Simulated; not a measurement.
**Ge started on an Al site in zincblende AlP, 64 atoms, charge −1**

All numbers below come from an electronic-structure code, DFT, PBEsol, PAW, plane waves.

Command:

```sh
dft run in.yaml --threads 8 --pin off --max-ram 17100MiB --runs-dir r --events-out ev --progress --plain
```

The input less its lattice and atoms:

```yaml
crystal:
  symmetry: { detect: false }
kpoints:
  mp_grid: { grid: [1, 1, 1], shift: [0.25, 0.25, 0.25] }
hamiltonian:
  xc: pbesol
total_charge: -1
scf:
  occupations: { method: fermi_dirac, width: 0.01 }
relax:
  f_tol: 0.03
  max_steps: 80
  escape_saddle: false
  adjacent_minimum: "off"
output:
  forces: true
  eigenvalues: true
  populations: true
  charged_corrections: { epsilon: 9.8 }
```

Start:

```xyz
64
Lattice="10.9400 0.0000 0.0000 0.0000 10.9400 0.0000 0.0000 0.0000 10.9400" Properties=species:S:1:pos:R:3 pbc="T T T"
Al    0.0205   10.9287    0.0353
Al   10.9325    0.0092    5.4782
Al    0.0142    5.4587    0.0072
Al   10.9358    5.4772    5.4692
Al    5.4459    0.0273    0.0047
Al    5.4970   10.9367    5.4574
Al    5.4477    5.4818   10.9264
Al    2.7625    2.7311    0.0008
Al    2.7174    2.7430    5.4669
Al    2.7261    8.2042   10.9203
Al    2.7232    8.2183    5.4692
Al    8.1743    2.7561    0.0241
Al    8.2079    2.7214    5.4499
Al    8.2100    8.2078   10.9067
Al    8.1918    8.1891    5.4607
Al    2.7206    0.0079    2.7412
Al    2.7162    0.0115    8.1927
Al    2.7297    5.4623    2.7599
Al    2.7058    5.4760    8.1778
Al    8.1752   10.9224    2.7661
Al    8.2456   10.9209    8.2032
Al    8.1865    5.4329    2.7697
Al    8.2104    5.4194    8.2192
Al   10.9115    2.7439    2.7291
Al    0.0030    2.7349    8.1696
Al    0.0277    8.2222    2.7154
Al   10.9399    8.2165    8.1934
Al    5.4359    2.7348    2.7208
Al    5.4597    2.7457    8.2077
Al    5.4573    8.1851    2.7575
Al    5.5000    8.1901    8.1773
Ge    5.4797    5.4553    5.4696
P     1.3643    1.3515    1.3527
P     1.3676    1.3626    6.8403
P     1.3601    6.8246    1.3666
P     1.3792    6.8279    6.8355
P     6.8623    1.3655    1.3634
P     6.8385    1.3653    6.8599
P     6.8276    6.8345    1.3358
P     6.8489    6.8357    6.8660
P     4.0807    4.0696    1.3785
P     4.0732    4.1002    6.8365
P     4.0987    9.5682    1.3786
P     4.0840    9.5566    6.8188
P     9.6077    4.1020    1.3975
P     9.5617    4.0910    6.8419
P     9.5331    9.5588    1.3694
P     9.5997    9.5370    6.8213
P     4.0929    1.3371    4.0838
P     4.0821    1.3611    9.5649
P     4.0983    6.8409    4.1136
P     4.1088    6.8308    9.5298
P     9.5942    1.3563    4.0942
P     9.5984    1.3770    9.5452
P     9.5832    6.8550    4.0995
P     9.5596    6.8545    9.5667
P     1.3588    4.1281    4.0663
P     1.3950    4.0900    9.5479
P     1.3622    9.5572    4.1300
P     1.3570    9.5721    9.5475
P     6.8189    4.0877    4.0836
P     6.8379    4.1045    9.5705
P     6.8075    9.5596    4.1071
P     6.8400    9.5742    9.5816
```

Steps:

```tsv
step	energy less the first (eV)	largest force component (eV/Å)
start	0.000	0.652
1	-0.397	0.258
2	-0.466	0.071
3	-0.478	0.035
4	-0.481	0.014
```

A structure on the way, about -0.47 eV from the start:

```
Al Ge P
1.0
    10.94000    0.00000    0.00000
     0.00000   10.94000    0.00000
     0.00000    0.00000   10.94000
Al Ge P
31 1 32
Direct
  0.99997 0.00001 0.99993
  0.99761 0.99727 0.49897
  0.99785 0.49938 0.99759
  0.00110 0.50045 0.50028
  0.49924 0.99713 0.99767
  0.50030 0.00089 0.50031
  0.50039 0.50068 0.00125
  0.25095 0.25092 0.99896
  0.25007 0.24994 0.50171
  0.24995 0.75059 0.99933
  0.24974 0.75391 0.49955
  0.75029 0.24915 0.99925
  0.75350 0.24920 0.49966
  0.74970 0.74950 0.99795
  0.74799 0.74760 0.49695
  0.25086 0.99936 0.25096
  0.24969 0.99920 0.75062
  0.24983 0.50103 0.25036
  0.24894 0.49976 0.75374
  0.75059 0.99908 0.24968
  0.74962 0.99793 0.74996
  0.75381 0.49931 0.24954
  0.74799 0.49660 0.74800
  0.99889 0.25091 0.25066
  0.99926 0.24940 0.75050
  0.99941 0.75038 0.24931
  0.99806 0.74960 0.74971
  0.50135 0.25009 0.24997
  0.49972 0.24910 0.75346
  0.49968 0.75336 0.24910
  0.49720 0.74761 0.74746
  0.49151 0.49158 0.49181
  0.12564 0.12575 0.12559
  0.12394 0.12359 0.62473
  0.12425 0.62473 0.12403
  0.12680 0.62613 0.62570
  0.62473 0.12375 0.12410
  0.62596 0.12648 0.62590
  0.62626 0.62575 0.12691
  0.62069 0.62029 0.62036
  0.37568 0.37564 0.12622
  0.37190 0.37201 0.63477
  0.37471 0.87548 0.12405
  0.37521 0.87666 0.62523
  0.87542 0.37472 0.12346
  0.87652 0.37487 0.62484
  0.87464 0.87465 0.12384
  0.87245 0.87249 0.62428
  0.37553 0.12650 0.37579
  0.37501 0.12373 0.87558
  0.37218 0.63420 0.37205
  0.37501 0.62520 0.87650
  0.87547 0.12386 0.37470
  0.87444 0.12383 0.87474
  0.87664 0.62502 0.37480
  0.87264 0.62392 0.87247
  0.12625 0.37524 0.37586
  0.12362 0.37457 0.87559
  0.12393 0.87544 0.37448
  0.12396 0.87445 0.87472
  0.63436 0.37206 0.37235
  0.62488 0.37481 0.87661
  0.62516 0.87619 0.37500
  0.62408 0.87234 0.87244
```

End:

```
Al Ge P
1.0
    10.94000    0.00000    0.00000
     0.00000   10.94000    0.00000
     0.00000    0.00000   10.94000
Al Ge P
31 1 32
Direct
  0.00050 0.00030 0.00046
  0.99657 0.99649 0.49889
  0.99664 0.49880 0.99649
  0.00169 0.50075 0.50101
  0.49889 0.99645 0.99666
  0.50101 0.00164 0.50088
  0.50090 0.50084 0.00170
  0.25154 0.25130 0.00035
  0.24980 0.24979 0.50296
  0.24913 0.75043 0.99996
  0.24940 0.75464 0.50005
  0.75075 0.24924 0.99992
  0.75469 0.24917 0.50012
  0.74962 0.74970 0.99816
  0.74609 0.74591 0.49783
  0.25150 0.00015 0.25144
  0.24933 0.99987 0.75065
  0.25001 0.50283 0.24971
  0.24931 0.50000 0.75480
  0.75060 0.99995 0.24929
  0.74980 0.99802 0.74963
  0.75478 0.49999 0.24933
  0.74588 0.49785 0.74588
  0.00042 0.25144 0.25152
  0.99999 0.24911 0.75064
  0.99991 0.75067 0.24928
  0.99822 0.74945 0.74980
  0.50303 0.24959 0.24999
  0.50002 0.24938 0.75473
  0.50008 0.75461 0.24932
  0.49788 0.74591 0.74596
  0.48670 0.48650 0.48669
  0.12611 0.12604 0.12615
  0.12276 0.12260 0.62430
  0.12269 0.62421 0.12287
  0.12730 0.62639 0.62634
  0.62432 0.12269 0.12268
  0.62640 0.12714 0.62659
  0.62652 0.62633 0.12728
  0.61685 0.61677 0.61667
  0.37652 0.37612 0.12740
  0.37044 0.37056 0.63743
  0.37447 0.87580 0.12398
  0.37550 0.87705 0.62566
  0.87609 0.37451 0.12396
  0.87704 0.37523 0.62573
  0.87474 0.87482 0.12386
  0.87169 0.87133 0.62422
  0.37625 0.12724 0.37644
  0.37465 0.12391 0.87603
  0.37054 0.63730 0.37053
  0.37542 0.62565 0.87702
  0.87606 0.12397 0.37453
  0.87490 0.12370 0.87489
  0.87719 0.62557 0.37538
  0.87140 0.62404 0.87159
  0.12744 0.37635 0.37633
  0.12406 0.37433 0.87605
  0.12405 0.87596 0.37456
  0.12390 0.87476 0.87479
  0.63745 0.37039 0.37054
  0.62568 0.37538 0.87713
  0.62572 0.87690 0.37538
  0.62415 0.87153 0.87147
```

The run converged.

Time: 41 s of wall time on 8 threads of a Neoverse-V2 processor, on a host shared with other runs; peak host memory 1.8 GiB.

How much energy did the relaxation gain, and which atom moved most?

0.48 eV in 4 steps, from a start with small random displacements; atom 32 (Ge) moved 0.25 Å, the median atom 0.05 Å (drift of the whole cell removed).

The run had no spin, and a state with a moment may lie lower. The one k point has no symmetry partners, which can distort the end along one axis.
